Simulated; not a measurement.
An input:

```yaml
crystal:
  lattice:
    - [0.0, 3.2348718908, 3.2348718908]
    - [3.2348718908, 0.0, 3.2348718908]
    - [3.2348718908, 3.2348718908, 0.0]
  atoms:
    - { symbol: Hf, position: [0.125, 0.125, 0.125] }
    - { symbol: Hf, position: [0.875, 0.875, 0.875] }
hamiltonian:
  xc: r2scan
  pseudopotentials:
    kind: paw_fr
    paw:
      Hf: "pseudopotentials/Hf.paw"
basis:
  ecutwfc: 500
  fft_grid_basis: typed
kpoints:
  mp_grid: { grid: [9, 9, 9], shift: [0, 0, 0] }
magnetization:
  noncollinear: true
  spin_orbit: true
scf:
  occupations: { method: fermi_dirac, width: 0.1 }
```

and its output:

```
Engine: dft, x86_64-unknown-linux-gnu
Pseudopotentials: kind: paw_fr
Pseudopotential: Hf, paw_fr, valence charge 26, recommended cutoff 500 eV (meta_gga) 
Functional definition: r2SCAN
  parameter k0 = 0.174
  parameter k1 = 0.065
  parameter a1 = 4.9479
  exchange = r2scan_x(k0 = k0, k1 = k1, a1 = a1)
  correlation = r2scan_c
non-collinear run that drives no moment, with spin-orbit: no starting moment large enough to seed its density (crystal.atoms[].spin), no starting occupations that ask for one, no magnetisation constraint and no magnetic field, so the semilocal B_xc is pinned to zero
Crystal: 2 atoms, lattice volume = 67.702 Å³
Basis set: ecut = 500 eV, 1759 PW (Γ), exchange–correlation on 144×144×144 points (64 copies of the dense FFT grid, shifted against one another)
Bands: 64, of which v1, the nominal top of the filled ones, is band 52 counted from 1 (51 counted from 0)
Symmetry: 48 space group operations + 48 with time reversal
Magnetic group: BNS 227.129 (UNI 1631), of the structure as read, at distance tolerance 4.1e-5 Å
k-points: 35 of 729
Projection manifold: j_resolved (fully-relativistic pseudo-atomic orbitals)
Non-local potential: Hf, projectors of the file, l = 0: 3, l = 1: 4, l = 2: 4, l = 3: 6
PAW form: soft (Blöchl's): semilocal exchange-correlation on the pseudo side does not see the compensation charge
PAW frozen core: Hf, regenerated for the run's functional (the file was generated under x = pbe(κ = 0.804, μ = 0.2195149727645171), c = pbe(β = 0.06672455060314922))
PAW one-centre angular grid: Hf, 974 points (default); XC on 224 Gauss nodes
Initial density: superposition of atomic densities (chi_scale 0.1, normalization cell)
Initial wavefunctions: pseudopotential atomic-orbital guess
Functional: x = r2scan, c = r2scan; τ floored in thin density (d = 2e-4 eV/Å³)
iter 1 solved again at ethr=1.50e-4 eV; its pass at ethr=3.10e-3 eV (dr2=7.78e-2 eV) is discarded
SCF iter   1: F=—  HF=-31409.078458 eV  |F-HF|=—  |Δ(HF+E_count)|=         —  Δρ=1.19e-2  dr2=7.96e-2  dr2_τ=1.89e-3  dr2_m=0.00e0 (ungated)  ethr=1.50e-4  |M|=0.00e0 ∫|m|=0.00e0 μB  |m|>n=0.0e0 m-floor=0.0e0 τ_xc=0.0e0  β_m=0.30  ⟨swp⟩=1.1  Hψ=5788  notcnv=0
spin=Noncollinear: Kerker preconditioning applied to the charge; magnetization (m_x, m_y, m_z) channels mix plain (no charge-response kernel on spin).
SCF iter   2: F=—  HF=-31409.095710 eV  |F-HF|=—  |Δ(HF+E_count)|=   1.73e-2  Δρ=9.88e-3  dr2=5.73e-2  dr2_τ=3.58e-4  dr2_m=0.00e0 (ungated)  ethr=1.50e-4  |M|=0.00e0 ∫|m|=0.00e0 μB  |m|>n=0.0e0 m-floor=0.0e0 τ_xc=0.0e0  β_m=0.53  ⟨swp⟩=3.0  Hψ=1969  notcnv=0
SCF iter   3: F=—  HF=-31409.116398 eV  |F-HF|=—  |Δ(HF+E_count)|=   2.07e-2  Δρ=4.88e-3  dr2=1.24e-2  dr2_τ=2.55e-4  dr2_m=0.00e0 (ungated)  ethr=1.10e-4  |M|=0.00e0 ∫|m|=0.00e0 μB  |m|>n=0.0e0 m-floor=0.0e0 τ_xc=0.0e0  β_m=0.59  ⟨swp⟩=2.3  Hψ=1806  notcnv=0
SCF iter   4: F=—  HF=-31409.128613 eV  |F-HF|=—  |Δ(HF+E_count)|=   1.22e-2  Δρ=2.32e-3  dr2=3.07e-3  dr2_τ=3.16e-5  dr2_m=0.00e0 (ungated)  ethr=2.39e-5  |M|=0.00e0 ∫|m|=0.00e0 μB  |m|>n=0.0e0 m-floor=0.0e0 τ_xc=0.0e0  β_m=0.80  ⟨swp⟩=2.0  Hψ=2012  notcnv=0
SCF iter   5: F=—  HF=-31409.130866 eV  |F-HF|=—  |Δ(HF+E_count)|=   2.25e-3  Δρ=3.82e-4  dr2=1.54e-4  dr2_τ=1.67e-5  dr2_m=0.00e0 (ungated)  ethr=5.90e-6  |M|=0.00e0 ∫|m|=0.00e0 μB  |m|>n=0.0e0 m-floor=0.0e0 τ_xc=0.0e0  β_m=0.76  ⟨swp⟩=2.0  Hψ=2056  notcnv=0
SCF iter   6: F=—  HF=-31409.130979 eV  |F-HF|=—  |Δ(HF+E_count)|=   1.13e-4  Δρ=3.33e-4  dr2=1.57e-4  dr2_τ=7.64e-7  dr2_m=0.00e0 (ungated)  ethr=2.95e-7  |M|=0.00e0 ∫|m|=0.00e0 μB  |m|>n=0.0e0 m-floor=0.0e0 τ_xc=0.0e0  β_m=0.88  ⟨swp⟩=2.0  Hψ=2047  notcnv=0
SCF iter   7: F=—  HF=-31409.130979 eV  |F-HF|=—  |Δ(HF+E_count)|=   7.23e-7  Δρ=1.71e-4  dr2=3.55e-5  dr2_τ=3.88e-7  dr2_m=0.00e0 (ungated)  ethr=2.95e-7  |M|=0.00e0 ∫|m|=0.00e0 μB  |m|>n=0.0e0 m-floor=0.0e0 τ_xc=0.0e0  β_m=0.94  ⟨swp⟩=3.0  Hψ=2169  notcnv=0
SCF iter   8: F=—  HF=-31409.130925 eV  |F-HF|=—  |Δ(HF+E_count)|=   5.36e-5  Δρ=5.29e-5  dr2=4.92e-6  dr2_τ=2.21e-8  dr2_m=0.00e0 (ungated)  ethr=6.83e-8  |M|=0.00e0 ∫|m|=0.00e0 μB  |m|>n=0.0e0 m-floor=0.0e0 τ_xc=0.0e0  β_m=0.97  ⟨swp⟩=2.0  Hψ=1260  notcnv=0
SCF iter   9: F=—  HF=-31409.130926 eV  |F-HF|=—  |Δ(HF+E_count)|=   1.15e-6  Δρ=2.09e-5  dr2=2.53e-7  dr2_τ=2.46e-9  dr2_m=0.00e0 (ungated)  ethr=9.46e-9  |M|=0.00e0 ∫|m|=0.00e0 μB  |m|>n=0.0e0 m-floor=0.0e0 τ_xc=0.0e0  β_m=0.99  ⟨swp⟩=2.0  Hψ=1714  notcnv=0
SCF iter  10: F=-31409.130926 eV  HF=-31409.130926 eV  |F-HF|=1.63e-8  |Δ(HF+E_count)|=   2.56e-7  Δρ=4.58e-6  dr2=9.97e-9  dr2_τ=7.56e-11  dr2_m=0.00e0 (ungated)  ethr=1.92e-10  |M|=0.00e0 ∫|m|=0.00e0 μB  |m|>n=0.0e0 m-floor=0.0e0 τ_xc=0.0e0  ⟨swp⟩=3.0  Hψ=3058  notcnv=0
SCF 1 converged in 10 iterations: F = -31409.130926 eV  dr2 = 9.97e-9
SCF converged after 10 iterations
Magnetization: |M| = 0.0000 μB,  M = (+0.0000, +0.0000, +0.0000) μB
Absolute magnetization: 0.0000 μB (∫|m|)
  site 0: m = (+0.0000, +0.0000, +0.0000) μB, |m| = 0.0000 μB  (R = 1.16 Å)
  site 1: m = (+0.0000, +0.0000, +0.0000) μB, |m| = 0.0000 μB  (R = 1.16 Å)
Free energy (F): -31409.130926 eV
Harris-Foulkes:  -31409.130926 eV  (|F-HF|=1.63e-8)
Internal energy: -31408.968268 eV  (E = F + TS)
E sigma→0 (E₀):  -31409.049597 eV
Entropy (-TS):   -0.162658 eV (-81.329 meV/atom)
Fermi energy:    11.559544 eV
--- Per-component energies (eV) ---
  E_band       = -386.542249
  E_kinetic    = 853.720150
  E_local      = -13457.682921  (includes V_loc(G=0)·N_el)
  E_nonlocal   = -2499.792800
  E_hartree    = 6217.215735
  E_xc         = -564.131877
  E_vxc        = -585.167274  (∫ρ·V_xc dr)
  E_paw        = -13854.134551  (= ΣΔE_a)
  E_vpaw       = 2837.808304  (= ΣTr[D̂ρ^β])
  E_aug_tail   = -0.000002  (compensation charges beyond the density's cutoff)
  E_vtau       = 30.138195  (kinetic-family band-sum trace: ∫τ·v_τ [+ j·A + Jᵃ·Aᵃ] dr)
  E_ewald      = -8104.796367
  E_core_change = 0.634365  (= ΣΔE_core)
  E_smearing   = -0.162658  (= −TS)
  E_closure    = 0.000000  (closes the sum)
  Σ components = -31409.130926   (vs F -31409.130926, Δ=0.00e0)
```

Command:

```sh
dft run input.yaml --threads 1 --pin off --max-ram 3584MiB --backend cpu --events-out ev --progress --plain --runs-dir out
```

On 1 thread of Intel(R) Xeon(R) Platinum 8259CL CPU @ 2.50GHz (Skylake/Cascade Lake) (shared host) this took about 67 s of wall time and 67 s of CPU time.
